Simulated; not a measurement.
**Co, fcc: geometry optimisation**

Computed with DFT, PBEsol, plane waves (420 eV) with PAW, scalar-relativistic. (PAW data from PBE, frozen cores regenerated.)

k-point mesh 15×15×15, Fermi-Dirac smearing 0.1 eV, no spin polarisation. Cell and atoms relax.

Starting structure:

```yaml
crystal:
  lattice:
    - [0.0, 1.7691019796, 1.7691019796]
    - [1.7691019796, 0.0, 1.7691019796]
    - [1.7691019796, 1.7691019796, 0.0]
  atoms:
    - { symbol: Co, position: [0.0, 0.0, 0.0] }
hamiltonian:
  xc: pbesol
  pseudopotentials:
    kind: paw
    paw:
      Co: "pseudopotentials/Co.paw"
basis:
  ecutwfc: 420
  fft_grid_basis: typed
kpoints:
  mp_grid: { grid: [15, 15, 15], shift: [0, 0, 0] }
magnetization:
  spin_polarized: false
scf:
  occupations: { method: fermi_dirac, width: 0.1 }
relax:
  max_steps: 60
  f_tol: 0.01
  cell: {}
output:
  write_density: true
  write_potential: true
  elf: true
  volumetric_format: npy
```

Task: The pressure at the start is -24.4 GPa. By how much does the volume change?

Result: From 11.07 to 9.91 Å³ per atom, -10.5 %. The final cell has a = 3.409 Å.

Task: How much energy does the relaxation gain?

Result: 99.1 meV per atom.

Spin polarisation is off here; a magnetic state may lie lower.

Timing: the PBEsol relaxation behind this took 7.9 s of wall time on 2 threads (processor not recorded). The program was a development build.
